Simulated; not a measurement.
# Sb monolayer: phonons and vibrational spectra

Wanted: vibrations and spectra of Sb monolayer; the cell is already relaxed. After the zone centre comes a 3×3×1 q mesh on a 9×9×1 k mesh.

Main program and level: unnamed code; DFT PBE, scalar-relativistic, plane waves, PAW.

**1. Set-up**

The cell holds 2 atoms: 2 Sb. Its edges and angles: a = 4.123 Å, b = 4.123 Å, c = 27.080 Å, α = 90.0°, β = 90.0°, γ = 120.0°. Vacuum lies along c.

**2. Linear response at the zone centre**

The cell comes from relaxations at this level that are not shown. The zone centre comes first: it holds the modes that light can see, as far as symmetry allows. The response to a homogeneous field gives the Born charges and the dielectric tensor, and its change with displacement the Raman tensors.

File input.yaml:

```yaml
crystal:
  lattice:
    - [4.1231052764, 0.0, 0.0]
    - [-2.0615526382, 3.5707139118, 0.0]
    - [0.0, 0.0, 27.08]
  atoms:
    - { symbol: Sb, position: [0.3333333333, 0.6666666667, 0.3994385647] }
    - { symbol: Sb, position: [0.6666666667, 0.3333333333, 0.3391138725] }
  periodic: [true, true, false]
kpoints:
  mp_grid: { grid: [9, 9, 1] }
hamiltonian:
  xc: pbe
scf:
  occupations: { method: fixed }
output:
  eigenvalues: true
phonons:
  method: dfpt
  dielectric: true
  raman: true
```

Started as:

```bash
$ dft run input.yaml --threads 8 --pin off --max-ram 14336MiB --backend cpu --events-out ev --progress --plain --runs-dir out
```

Numbers of over 12 decimals in the logs are rounded to 6 here.

The program printed:

```text
Warning: phonons.dielectric: true without phonons.rigid_motions: the static dielectric tensor ε⁰ will be withheld (ε∞, Z* and the rows of modes are given); for a crystal or a slab, whose only rigid motions are the translations, set phonons.rigid_motions: translations
Warning: crystal.symmetry: narrowed to the stabiliser of the run's FFT grids — unitary ops 12 → 6. A phonons.method: dfpt run fills in the rows of the dynamical matrix that it does not solve by its symmetry operations, which is exact only for operations that map its FFT grids onto themselves: filled in by any other, the frequencies could depend on the order in which like atoms are typed, or, by more than the grids' own error, on where the crystal sits among the grids' points. Excluded: 6 operations. The run can therefore solve more perturbations, solve them on more k-points, or both, and cost more. [rest of the remark cut]
Engine: dft, aarch64-unknown-linux-gnu
Pseudopotentials: kind: paw
Pseudopotential: Sb, paw, valence charge 15, recommended cutoff 420 eV (normal), Sb.paw
Functional definition: PBE
  parameter kappa = 0.804
  parameter beta = 0.066725
  exchange = pbe_x(kappa = kappa, mu = beta*pi^2/3)
  correlation = pbe_c(beta = beta)
Crystal: 2 atoms, lattice volume = 398.683 Å³
Basis set: ecut = 420 eV, 7687 PW (Γ), exchange–correlation on 60×60×384 points (8 copies of the dense FFT grid, shifted against one another)
Bands: 19, of which v1, the nominal top of the filled ones, is band 15 counted from 1 (14 counted from 0)
Symmetry: 12 space group operations
k-points: 25 of 81 (irreducible under 2 space group operations, time reversal used)
Non-local potential: Sb, projectors of the file, l = 0: 2, l = 1: 2, l = 2: 2, l = 3: 2
PAW form: soft (Blöchl's): semilocal exchange-correlation on the pseudo side does not see the compensation charge
PAW one-centre angular grid: Sb, 590 points (default); XC on 64 Gauss nodes
Initial density: superposition of atomic densities (neutral atoms: chi_scale 0, normalization atom), corrected by the library's trained network
Initial wavefunctions: pseudopotential atomic-orbital guess
Functional: x = pbe(κ = 0.804, μ = 0.219515), c = pbe(β = 0.066725)
SCF iter   1: F=—  HF=-12968.820832 eV  |F-HF|=—  |Δ(HF+E_count)|=         —  Δρ=6.48e-4  dr2=3.35e-3  ethr=1.77e-3  ⟨swp⟩=7.4  Hψ=2502  notcnv=0  defer=42
preconditioner: auto → Resta (q_TF=auto, 1.773 Å⁻¹)  ε∞=1.6  [insulator: Δε(μ)=1.331 eV  Ē_g=7.877 eV  n_scr=20 (ndim 8)  ℏωp=5.9 eV  f_vac=0.777  ε∞_Penn≈1.6  vacuum switching on, ρ_ref=4.5e-3 e/Å³]
SCF iter   2: F=—  HF=-12968.820509 eV  |F-HF|=—  |Δ(HF+E_count)|=   3.23e-4  Δρ=3.53e-4  dr2=8.06e-4  ethr=1.12e-5  ⟨swp⟩=4.3  Hψ=1388  notcnv=0  defer=49
SCF iter   3: F=—  HF=-12968.821364 eV  |F-HF|=—  |Δ(HF+E_count)|=   8.55e-4  Δρ=9.95e-5  dr2=3.53e-5  ethr=2.69e-6  ⟨swp⟩=3.2  Hψ=1039  notcnv=0  defer=49
SCF iter   4: F=—  HF=-12968.821383 eV  |F-HF|=—  |Δ(HF+E_count)|=   1.90e-5  Δρ=2.61e-5  dr2=3.43e-6  ethr=1.18e-7  ⟨swp⟩=3.0  Hψ=953  notcnv=0  defer=47
SCF iter   5: F=—  HF=-12968.821391 eV  |F-HF|=—  |Δ(HF+E_count)|=   7.89e-6  Δρ=5.48e-6  dr2=1.55e-7  ethr=1.14e-8  ⟨swp⟩=3.1  Hψ=759  notcnv=0  defer=46
SCF iter   6: F=—  HF=-12968.821427 eV  |F-HF|=—  |Δ(HF+E_count)|=   3.61e-5  Δρ=1.25e-6  dr2=8.50e-9  ethr=5.16e-10  ⟨swp⟩=3.3  Hψ=977  notcnv=0  defer=40
SCF iter   7: F=—  HF=-12968.821427 eV  |F-HF|=—  |Δ(HF+E_count)|=   3.36e-8  Δρ=1.65e-7  dr2=1.02e-10  ethr=2.83e-11  ⟨swp⟩=3.2  Hψ=881  notcnv=0  defer=39
SCF iter   8: F=-12968.821427 eV  HF=-12968.821427 eV  |F-HF|=7.28e-12  |Δ(HF+E_count)|=  2.95e-10  Δρ=3.41e-8  dr2=2.95e-12  ethr=1.00e-12  ⟨swp⟩=24.2  Hψ=4763  notcnv=0
SCF 1 converged in 8 iterations: F = -12968.821427 eV  dr2 = 2.95e-12
  greatest PAW one-centre occupation: 0.996 electrons in one spin orbital (limit 2), on the Sb atom at site 1 (counted from 0), in its partial waves of l = 2
NSCF: frozen V_eff on 2 k-points
DFPT response loops at Γ: preconditioner auto → none (the input reference at scf.mixing.eps_inf says where Resta's filter doesn't serve); β = 0.50; Broyden in place of MSR1
── the response to a field inside a basis, on 14×14×2 k-points: an SCF that follows is theirs, and a resumed run solves both again ──
Bands: 16, of which v1, the nominal top of the filled ones, is band 15 counted from 1 (14 counted from 0)
k-points: 105
Initial density: handed on by an earlier stage of this run
Initial wavefunctions: pseudopotential atomic-orbital guess (no wavefunctions were taken with the density)
Eigensolver: Dense (105 Hₖ)
SCF iter   1: F=—  HF=-12968.820953 eV  |F-HF|=—  |Δ(HF+E_count)|=         —  Δρ=3.83e-5  dr2=4.43e-6  ethr=1.00e-1
preconditioner: auto → Resta (q_TF=auto, 1.773 Å⁻¹)  ε∞=1.9  [insulator: Δε(μ)=1.323 eV  Ē_g=6.317 eV  n_scr=20 (ndim 8)  ℏωp=5.9 eV  f_vac=0.776  ε∞_Penn≈1.9  vacuum switching on, ρ_ref=2.9e-3 e/Å³]
SCF iter   2: F=—  HF=-12968.820954 eV  |F-HF|=—  |Δ(HF+E_count)|=   1.00e-6  Δρ=1.97e-5  dr2=1.12e-6  ethr=1.48e-8
SCF iter   3: F=—  HF=-12968.820955 eV  |F-HF|=—  |Δ(HF+E_count)|=   5.92e-7  Δρ=2.25e-6  dr2=2.25e-8  ethr=3.74e-9
SCF iter   4: F=—  HF=-12968.820955 eV  |F-HF|=—  |Δ(HF+E_count)|=   4.43e-9  Δρ=5.82e-7  dr2=1.35e-9  ethr=7.51e-11
SCF iter   5: F=-12968.820955 eV  HF=-12968.820955 eV  |F-HF|=6.91e-11  |Δ(HF+E_count)|=   1.03e-9  Δρ=1.34e-7  dr2=7.21e-11  ethr=4.49e-12
SCF 1 converged in 5 iterations: F = -12968.820955 eV  dr2 = 7.21e-11
  greatest PAW one-centre occupation: 0.996 electrons in one spin orbital (limit 2), on the Sb atom at site 0 (counted from 0), in its partial waves of l = 2
DFPT response loops at Γ: mixed as the last ones told, above
DFPT response loops at Γ: mixed as the last ones told, above
SCF converged after 8 iterations
Free energy (F): -12968.821427 eV
Harris-Foulkes:  -12968.821427 eV  (|F-HF|=7.28e-12)
Internal energy: -12968.821427 eV  (E = F + TS)
E sigma→0 (E₀):  -12968.821427 eV
Fermi energy:    -4.845333 eV
--- Per-component energies (eV) ---
  E_band       = -757.886151
  E_kinetic    = 412.480155
  E_local      = -34710.740392  (includes V_loc(G=0)·N_el)
  E_nonlocal   = 724.198624
  E_hartree    = 16997.752262
  E_xc         = -275.698303
  E_vxc        = -190.742816  (∫ρ·V_xc dr)
  E_paw        = -9150.502570  (= ΣΔE_a)
  E_vpaw       = -988.586191  (= ΣTr[D̂ρ^β])
  E_aug_tail   = -0.000003  (compensation charges beyond the density's cutoff)
  E_ewald      = 13033.688799
  E_smearing   = -0.000000  (= −TS)
  E_closure    = 0.000000  (closes the sum)
  Σ components = -12968.821427   (vs F -12968.821427, Δ=0.00e0)
--- Band table (eV; the first three rows and the last of 25) ---
  k-point 0: bands = [... 11 lower, -11.1337, -5.4164, -4.8453, -4.8453, -3.2611, -2.0511, -2.0511, -0.5316]
  k-point 1: bands = [... 11 lower, -11.1343, -5.9179, -5.3659, -5.1252, -2.7635, -2.0004, -1.7851, -0.3602]
  k-point 2: bands = [... 11 lower, -11.2449, -7.1996, -5.6556, -5.3333, -3.3570, -1.4004 (-1.4004°), -1.3457, -0.0380]
  k-point 24: bands = [... 11 lower, -12.0006, -7.5003, -7.4739, -5.6643, -2.5206, -2.3298, -0.9944, 0.9634]
  ° read free of the cell's end (the report's vacuum.weakly_bound_levels)
--- Phonons (Γ-DFPT): 4 representative perturbations + reference, on 25 of 81 k-points (Σ response iterations 17) ---
  ASR residual: 2.725e-5 → 0.000e0 eV/Å²; symmetrization residual: 4.503e-5 eV/Å²
  The last average, over the group as it would stand without the narrowing to the FFT grids, took up to 1.776e-15 eV/Å² of the zone centre's force constants
  ASR residual per site (eV/Å²): 2.61e-5 2.72e-5
  Γ frequencies (cm⁻¹): 0.00 0.00 0.00 158.96 158.96 198.40
  ε∞ (high-frequency dielectric tensor):
        3.587331    -0.000000     0.000000
       -0.000000     3.587331    -0.000000
        0.000000    -0.000000     1.167011
  α∞ (the layer's polarisability for a field applied outside it; Å, Gaussian; ε∞ is over the cell's 27.080 Å):
        5.575590    -0.000000     0.000000
       -0.000000     5.575590    -0.000000
        0.000000    -0.000000     0.359902
  ε⁰ (static dielectric tensor): not given — the deck does not say what the cell's rigid motions are, and on a molecule in a box or a wire the rigid rotations would enter the sum over the modes at Γ. For a crystal or a slab, whose only rigid motions are the translations, set phonons.rigid_motions: translations.
  Born effective charges Z* (e; rows j = field, columns β = displacement):
    site 0:
         0.00000    0.00000    0.00000
        -0.00000    0.00000    0.00000
         0.00000    0.00000    0.00000
    site 1:
         0.00000    0.00000   -0.00000
         0.00000   -0.00000   -0.00000
        -0.00000   -0.00000    0.00000
  Z* charge neutrality: 7.260e-3 e pre-enforcement
  solved inside a basis spanned on kpoints, on 14×14×2 k-points transformed towards the longest dipole: ε∞ is read to err by 1.5e-2, Z* by 2.0e-2 e (field_mesh: kpoints solves on kpoints)
  Raman tensors (in the event stream and the table raman_tensors.tsv): an entry may err by 5.9e-1 Å², one of the second-order susceptibility by 1.0e-19 pm/V (basis, points and sum rule); their sum over the sites missed zero by 1.421e-14 Å² ahead of its enforcement
  optical modes at Γ without the LO–TO term, one row a degenerate level:
      ω (cm⁻¹)  modes    IR ((D/Å)²/amu)  static Raman (Å⁴/amu)  depolarisation
        158.96      2             0.0000              1099.3898           0.750
        198.40      1             0.0000              1387.3653           0.119
```

It took 5 min on 8 threads of Arm Neoverse V1, shared host; peak memory 3.5 GiB; 38 min of CPU time.

This step gave:

```
gap on the k-mesh                                       : 1.312 eV
sum-rule residual before enforcement                    : 2.72e-5 eV/Å²
miss of the charge sum rule                             : 0.007260 e
estimated error of the dielectric tensor                : 0.01498
estimated error of the Born charges                     : 0.02045 e
point group                                             : -3m
area per atom                                           : 7.361 Å²
highest optical mode at the zone centre (no LO-TO term) : 198.4 cm⁻¹
lowest optical zone-centre mode                         : 159.0 cm⁻¹
largest Born charge (third of the trace)                : 0 e
```

Patterns of degenerate modes are one choice out of their space. Modes at Γ:

| mode | frequency (cm⁻¹) | symmetry |
| --- | --- | --- |
| 1 | 0.0 | acoustic |
| 2 | 0.0 | acoustic |
| 3 | 0.0 | acoustic |
| 4 | 159.0 | Eg |
| 5 | 159.0 | Eg |
| 6 | 198.4 | A1g |

Displacements in mode 5 (159.0 cm⁻¹), the largest set to 1:
```
Sb1 -1.00 -0.13  0.00
Sb2  1.00  0.13  0.00
```

Displacements in mode 6 (198.4 cm⁻¹), the largest set to 1:
```
Sb1  0.00  0.00 -1.00
Sb2  0.00  0.00  1.00
```

High-frequency dielectric tensor, averaged over the cell of height 27.1 Å or as lengthened by the program, vacuum included. Tensor:

|  | x | y | z |
| --- | --- | --- | --- |
| x | 3.587 | 0 | 0 |
| y | 0 | 3.587 | 0 |
| z | 0 | 0 | 1.167 |

The Born charge (rows field, columns displacement) vanishes on all sites.

Activity x (w_L - w)^4 (n + 1)/w, 532 nm, 300 K; the tensors are static ones, while 532 nm light lies above the computed direct gap, where resonance would change the heights. Raman lines, with heights relative to the strongest:

| position (cm⁻¹) | label | relative intensity |
| --- | --- | --- |
| 159 | Eg | 100 |
| 198 | A1g | 87 |

Before it was imposed, the acoustic sum rule was missed by 2.7e-5 eV/Å² and the charge sum rule by 0.0073 e. Small misses are needed for a sound result but don't prove that mesh and cutoff are converged. The lowest optical mode is real, 159 cm⁻¹.

(Continued in part 2 of 2.)

[Logs are printed without paths, hosts, clocks, repeated set-up lines and the standing remarks that a program may print on its own settings, such as how far it seeks lower states.]

[Hosts, paths, dates, database ids (printed as entryN), source tags and the programs' standing remarks are cut or masked in the printed files.]
